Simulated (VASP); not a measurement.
# Si8H in VASP: relaxation of the atoms with PBE+D3(BJ)

Aim: the relaxation of the atoms of Si8H with PBE+D3(BJ).

Everything below comes from runs of VASP 6.6.1. Logs are shortened: lines on timing, memory, paths and dates and some standing lists are left out, and cuts for length are marked.

### Step 1. The structure

The cell holds a slab with vacuum, 9 atoms: a = 3.832 Å, b = 3.832 Å, c = 30.340 Å, α = 90.00°, β = 90.00°, γ = 120.00°.

The cell was built by a generator and needn't be a form met in nature.

### Step 2. Relaxation of the atoms, PBE+D3(BJ)

The input, INCAR:

```
ALGO = Fast
DIPOL = 0.5 0.5 0.501
EDIFF = 1E-6
EDIFFG = -0.02
ENCUT = 520
GGA = PE
IBRION = 2
IDIPOL = 3
ISIF = 2
ISMEAR = 0
IVDW = 12
LASPH = True
LCHARG = False
LDIPOL = True
LREAL = False
LWAVE = False
NELM = 120
NSW = 90
PREC = Accurate
SIGMA = 0.05
```

The input, KPOINTS:

```
k-points
0
Gamma
  10 10 1
```

The input, POSCAR:

```
Si8H
1.0
    3.8324339100      0.0000000000      0.0000000000
   -1.9162169100      3.3189851700      0.0000000000
    0.0000000000      0.0000000000     30.3404233700
Si H
8 1
Direct
    0.0000000000      0.0000000000      0.3571254700
    0.6666670000      0.3333330000      0.3829094200
    0.6666670000      0.3333330000      0.4602612700
    0.3333330000      0.6666670000      0.4860452200
    0.3333330000      0.6666670000      0.5633970600
    0.0000000000      0.0000000000      0.5891810100
    0.0000000000      0.0000000000      0.6665295700
    0.6666670000      0.3333330000      0.6923135200
    0.0000000000      0.0000000000      0.3076864800
```

Potentials or basis: VASP PAW PBE potentials, release 64 (Si, H).

Started as:

```bash
> cat potpaw_PBE.64/Si/POTCAR potpaw_PBE.64/H/POTCAR > POTCAR
> mpirun -np 1 vasp_std > vasp.out
```

OUTCAR:

```text
EDIFF = 1E-6
   EDIFFG = -0.02
   ENCUT = 520
   GGA = PE
   IBRION = 2
   ISIF = 2
   ISMEAR = 0
   IVDW = 12
   LASPH = True
   LREAL = False
   NELM = 120
   NSW = 90
   PREC = Accurate
 IVDW          = 12

 ion  position               nearest neighbor table
   1  0.000  0.000  0.357-   9 1.50   2 2.35   2 2.35   2 2.35
   2  0.667  0.333  0.383-   1 2.35   1 2.35   1 2.35   3 2.35
   3  0.667  0.333  0.460-   4 2.35   4 2.35   4 2.35   2 2.35
   4  0.333  0.667  0.486-   3 2.35   3 2.35   3 2.35   5 2.35
   5  0.333  0.667  0.563-   6 2.35   6 2.35   6 2.35   4 2.35
   6  0.000  0.000  0.589-   7 2.35   5 2.35   5 2.35   5 2.35
   7  0.000  0.000  0.667-   6 2.35   8 2.35   8 2.35   8 2.35
   8  0.667  0.333  0.692-   7 2.35   7 2.35   7 2.35
   9  0.000  0.000  0.308-   1 1.50

  LATTYP: Found a hexagonal cell.
 ALAT       =     3.8324339100
 C/A-ratio  =     7.9167505774

  Lattice vectors:

 A1 = (   3.8324339100,   0.0000000000,   0.0000000000)
 A2 = (  -1.9162169100,   3.3189851700,   0.0000000000)
 A3 = (   0.0000000000,   0.0000000000,  30.3404233700)

Analysis of symmetry for initial positions (statically):
=====================================================================
 Subroutine PRICEL returns:
 Original cell was already a primitive cell.

 Routine SETGRP: Setting up the symmetry group for a
 hexagonal supercell.

 Subroutine GETGRP returns: Found  6 space group operations
 (whereof  6 operations were pure point group operations)
 out of a pool of 24 trial point group operations.

The static configuration has the point symmetry C_3v.

Analysis of symmetry for dynamics (positions and initial velocities):
=====================================================================
 Subroutine PRICEL returns:
 Original cell was already a primitive cell.

 Routine SETGRP: Setting up the symmetry group for a
 hexagonal supercell.

 Subroutine GETGRP returns: Found  6 space group operations
 (whereof  6 operations were pure point group operations)
 out of a pool of 24 trial point group operations.

The dynamic configuration has the point symmetry C_3v.

 Subroutine INISYM returns: Found  6 space group operations
 (whereof  6 operations are pure point group operations),
 and found     1 'primitive' translations

----------------------------------------------------------------------------------------

[... 113 lines left out ...]
   IMIX   =      4    mixing-type and parameters
     AMIX     =   0.40;   BMIX     =  1.00
     AMIX_MAG =   1.60;   BMIX_MAG =  1.00
  volume/ion in A,a.u.               =      42.88       289.37
  Fermi-wavevector in a.u.,A,eV,Ry     =   0.721239  1.362943  7.077547  0.520185
  Thomas-Fermi vector in A             =   1.810895
   LORBIT       =      0    0 simple, 1 ext, 2 COOP (PROOUT), +10 PAW based schemes
   GGA     = PE    functional components
   LHFCALC =     F    Hartree Fock is set to
   AEXX    =    0.0000 exact exchange contribution
   IVDW    =    12    specifies the selected vdW correction
   LEPSILON=     F    determine dielectric tensor
   LRPA    =     F    only Hartree local field effects (RPA)
 conjugate gradient relaxation of ions
 non-spin polarized calculation
 RMM-DIIS sequential band-by-band and
 Gauss-broadening in eV      SIGMA  =   0.05
  energy-cutoff  :      520.00
  volume of cell :      385.92
 maximum number of plane-waves:     10461
 NGX is ok and might be reduce to    30
   NGX = 15   NGY = 15   NGZ =113

 dipolmoment           0.000000      0.000000     -0.046539 electrons x Angstroem

--------------------------------------- Ionic step        1  -------------------------------------------

 number of electron      33.0000002 magnetization

 Free energy of the ion-electron system (eV)
  ---------------------------------------------------
  ext. energy  EPLUGINS =         0.00000000
  ---------------------------------------------------
  free energy    TOTEN  =       -45.34024368 eV

  energy without entropy =      -45.33336247  energy(sigma->0) =      -45.33680308

------------------------ aborting loop because EDIFF is reached ----------------------------------------

 Edisp (eV)   -2.24338

 E8    (eV) :    -0.9461
[... 126 lines left out ...]
  FREE ENERGIE OF THE ION-ELECTRON SYSTEM (eV)
  ---------------------------------------------------
  free  energy   TOTEN  =       -47.6234514343 eV

  energy  without entropy=      -47.6175857816  energy(sigma->0) =      -47.62051861

 vacuum level on the upper side and lower side of the slab       (xc-potential included)         0.004        -0.202

[... ionic steps 4 to 16 ...]

--------------------------------------- Ionic step       17  -------------------------------------------

 number of electron      33.0000003 magnetization

------------------------ aborting loop because EDIFF is reached ----------------------------------------
[... 89 lines left out ...]
--------------------------------------- Ionic step       19  -------------------------------------------

 number of electron      33.0000003 magnetization

 dipolmoment           0.000000      0.000000      0.014749 electrons x Angstroem

 Free energy of the ion-electron system (eV)
  ---------------------------------------------------
  ext. energy  EPLUGINS =         0.00000000
  ---------------------------------------------------
  free energy    TOTEN  =       -45.38162755 eV

  energy without entropy =      -45.37662133  energy(sigma->0) =      -45.37912444

 E-fermi :  -0.0872     XC(G=0):  -4.4357

 val. band max:       -0.1494358389   @ k =   0.3000   0.2000   0.0000
 cond. band min:      -0.0822086491   @ k =   0.3000   0.0000   0.0000
 fundamental gap:      0.0672271897
 Fermi energy:        -0.0872052555

 k-point     1 :       0.0000    0.0000    0.0000
  band No.  band energies     occupation
      1     -12.1736      2.00000
      2     -11.7230      2.00000
      3     -11.0213      2.00000
      4     -10.2733      2.00000
      5      -6.9089      2.00000
      6      -5.6220      2.00000
[... 325 lines left out ...]
     20       2.4520      0.00000
     21       3.4073      0.00000

------------------------ aborting loop because EDIFF is reached ----------------------------------------

 vacuum level on the upper side and lower side of the slab       (xc-potential included)        -0.019        -0.230

 Edisp (eV)   -2.25749

 E8    (eV) :    -0.9526

  FORCE on cell =-STRESS in cart. coord.  units (eV):
  Direction    XX          YY          ZZ          XY          YZ          ZX
  --------------------------------------------------------------------------------------
  -------------------------------------------------------------------------------------
  Total       0.87995     0.87995    -0.05169     0.00000     0.00000    -0.00000
  in kB       3.65315     3.65315    -0.21461     0.00000     0.00000    -0.00000
  external pressure =        2.36 kB  Pullay stress =        0.00 kB
[... 24 lines left out ...]
  FREE ENERGIE OF THE ION-ELECTRON SYSTEM (eV)
  ---------------------------------------------------
  free  energy   TOTEN  =       -47.6391164987 eV

  energy  without entropy=      -47.6341102763  energy(sigma->0) =      -47.63661339

 reached required accuracy - stopping structural energy minimisation

 vacuum level on the upper side and lower side of the slab         4.381         4.167
```

CONTCAR:

```text
Si8H
   1.00000000000000
     3.8324339100000002    0.0000000000000000    0.0000000000000000
    -1.9162169099999999    3.3189851699999999    0.0000000000000000
     0.0000000000000000    0.0000000000000000   30.3404233699999999
  Si              H
     8     1
Direct
     0.0000000000000000    0.0000000000000000    0.3580612772019017
     0.6666669999999968    0.3333330000000032    0.3833051210450780
     0.6666669999999968    0.3333330000000032    0.4606341329342596
     0.3333330000000032    0.6666669999999968    0.4864303851686811
     0.3333330000000032    0.6666669999999968    0.5640058703092158
     0.0000000000000000    0.0000000000000000    0.5892921728497479
     0.0000000000000000    0.0000000000000000    0.6672596279758292
     0.6666669999999968    0.3333330000000032    0.6879540131312720
     0.0000000000000000    0.0000000000000000    0.3085064193840076

  0.00000000E+00  0.00000000E+00  0.00000000E+00
  0.00000000E+00  0.00000000E+00  0.00000000E+00
  0.00000000E+00  0.00000000E+00  0.00000000E+00
  0.00000000E+00  0.00000000E+00  0.00000000E+00
  0.00000000E+00  0.00000000E+00  0.00000000E+00
  0.00000000E+00  0.00000000E+00  0.00000000E+00
  0.00000000E+00  0.00000000E+00  0.00000000E+00
  0.00000000E+00  0.00000000E+00  0.00000000E+00
  0.00000000E+00  0.00000000E+00  0.00000000E+00
```

It took 17 min on 1 thread of Intel Xeon 6975P-C (Granite Rapids), shared host; peak memory 0.57 GiB.

Results:

* Free energy: -47.6391 eV
* Energy gained by relaxing: 6.2 meV/atom
* Ionic steps: 19
* Largest force after relaxing: 0.005 eV/Å
* Band gap on the k mesh: none (metal or under the smearing width)
* Dispersion energy per atom: -0.251 eV

Forces in eV/Å, atoms in the order of the input:
```
Si   0.000  0.000 -0.003
Si   0.000  0.000 -0.003
Si   0.000  0.000  0.001
Si   0.000  0.000  0.000
Si   0.000  0.000  0.002
Si   0.000  0.000 -0.001
Si   0.000  0.000 -0.002
Si   0.000  0.000  0.001
H    0.000  0.000  0.005
```

The path:
| step | energy change (eV) | largest force (eV/Å) | pressure (GPa) |
| --- | --- | --- | --- |
| 1 | 0.0000 | 0.7532 | -0.09 |
| 2 | -0.0363 | 0.3828 | -0.05 |
| 3 | -0.0398 | 0.3212 | -0.03 |
| 4 | -0.0481 | 0.1568 | 0.04 |
| 5 | -0.0485 | 0.2278 | 0.06 |
| 6 | -0.0521 | 0.0973 | 0.08 |
| 7 | -0.0521 | 0.0973 | 0.08 |
| 8 | -0.0532 | 0.0550 | 0.09 |
| 9 | -0.0535 | 0.0861 | 0.11 |
| 10 | -0.0543 | 0.0468 | 0.13 |
| 11 | -0.0544 | 0.0533 | 0.14 |
| 12 | -0.0548 | 0.0471 | 0.15 |
| 13 | -0.0548 | 0.0570 | 0.16 |
| 14 | -0.0551 | 0.0417 | 0.18 |
| 15 | -0.0551 | 0.0533 | 0.19 |
| 16 | -0.0553 | 0.0240 | 0.20 |
| 17 | -0.0554 | 0.0356 | 0.21 |
| 18 | -0.0554 | 0.0406 | 0.21 |
| 19 | -0.0555 | 0.0051 | 0.24 |

Final structure:
```
Si H
1.0
     3.83243    0.00000    0.00000
    -1.91622    3.31899    0.00000
     0.00000    0.00000   30.34042
Si H
8 1
Cartesian
  0.0000 0.0000 10.8637
  1.9162 1.1063 11.6296
  1.9162 1.1063 13.9758
  0.0000 2.2127 14.7585
  0.0000 2.2127 17.1122
  0.0000 0.0000 17.8794
  0.0000 0.0000 20.2449
  1.9162 1.1063 20.8728
  0.0000 0.0000 9.3602
```
